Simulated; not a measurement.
**Co3Si4Ni (Cmm2) at 2 levels of theory**

One geometry, relaxed with PBE; plane waves with PAW potentials, scalar-relativistic. Collinear spin; the first row ends at 0.4 μB a primitive cell. Gaps are the least over mesh and band path; pressure is positive in compression.

```cif
data_structure
_symmetry_space_group_name_H-M 'Cmm2'
_symmetry_Int_Tables_number 35
_cell_length_a 5.6823
_cell_length_b 6.6985
_cell_length_c 4.7789
_cell_angle_alpha 90.000
_cell_angle_beta 90.000
_cell_angle_gamma 90.000
_cell_volume 181.90
loop_
_atom_site_label
_atom_site_type_symbol
_atom_site_symmetry_multiplicity
_atom_site_Wyckoff_symbol
_atom_site_fract_x
_atom_site_fract_y
_atom_site_fract_z
_atom_site_occupancy
Co1 Co 4 c 0.25000 0.25000 0.33488 1
Co2 Co 2 a 0.00000 0.00000 0.66698 1
Si1 Si 4 c 0.25000 0.25000 0.84198 1
Si2 Si 2 a 0.00000 0.00000 0.15845 1
Si3 Si 2 b 0.50000 0.00000 0.16078 1
Ni1 Ni 2 b 0.50000 0.00000 0.66007 1
```

| level | cutoff (eV) | k mesh | gap (eV) | pressure (GPa) | largest moment (μB) |
| --- | --- | --- | --- | --- | --- |
| PBE | 420 | 10×10×8 | 0 | 0.0 | 0.39 |

Question: What comes out on the same cell with PBEsol?

Answer:
| level | cutoff (eV) | k mesh | gap (eV) | pressure (GPa) | largest moment (μB) |
| --- | --- | --- | --- | --- | --- |
| PBEsol | 420 | 10×10×8 | 0 | -6.6 | 0.36 |

The structure comes from a generated guess; another structure or a mixture of phases may lie lower.

Run times: 3 of the runs behind this (inputs of 8 atoms) took 4.6 to 7.6 min of wall time each, on 4 threads of Intel Xeon at 2.5 GHz (Skylake/Cascade Lake). Of these: PBEsol single point, 5.5 min; PBE cell relaxation, 7.6 min. The times give a sense of scale, and aren't a controlled comparison. The hosts were shared, so the times are rough. The program was a development build.
